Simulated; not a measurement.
**Two runs on TlCl$_{3}$**

The cell was built from the ReO3 type and relaxed in the same program; it needn't be a known or the stable phase. The listed cell was then made from it by scaling, straining or moving an atom.

First run: DFT, PBE, PAW with the program's default frozen-core files, scalar-relativistic.

Command: `dft run input.yaml --threads 1 --pin off --max-ram 3072MiB --backend cpu --events-out ev --progress --plain --runs-dir out` The run took 27 s on 1 thread of Arm Neoverse N1, with other jobs on the host, peak memory 0.56 GiB.

```yaml
crystal:
  lattice:
    - [5.2020129092, 0.0, 0.0]
    - [0.0, 5.2020129092, 0.0]
    - [0.0, 0.0, 5.4378504882]
  atoms:
    - { symbol: Tl, position: [0.0, 0.0, 0.0] }
    - { symbol: Cl, position: [0.5, 0.0, 0.0] }
    - { symbol: Cl, position: [0.0, 0.5, 0.0] }
    - { symbol: Cl, position: [0.0, 0.0, 0.5] }
kpoints:
  mp_grid: { grid: [8, 8, 8] }
scf:
  occupations: { method: fermi_dirac, width: 0.05 }
hamiltonian:
  xc: pbe
  pseudopotentials: { kind: paw }
output:
  forces: true
  stress: true
  eigenvalues: true
  efg: { contact_densities: true }
```

Result: converged; pressure 0.11 GPa; no gap on the k mesh; 7 SCF iterations.

No spin–orbit coupling, which matters for the heavy atoms here.

The input is then changed:

```diff
@@ -12,5 +12,5 @@
   mp_grid: { grid: [8, 8, 8] }
 scf:
-  occupations: { method: fermi_dirac, width: 0.05 }
+  occupations: { method: methfessel_paxton, width: 0.01 }
 hamiltonian:
   xc: pbe
@@ -21,3 +21,9 @@
   eigenvalues: true
   efg: { contact_densities: true }
+  write_density: true
+  write_potential: true
+  elf: true
+  volumetric_format: npy
+basis:
+  ecutwfc: "51.4 Ry"
```

Predict the outcome of the changed run.

It converged; energy at zero smearing 0.0 meV/atom from the first run; pressure 0.10 GPa; no gap on the k mesh; 11 SCF iterations.
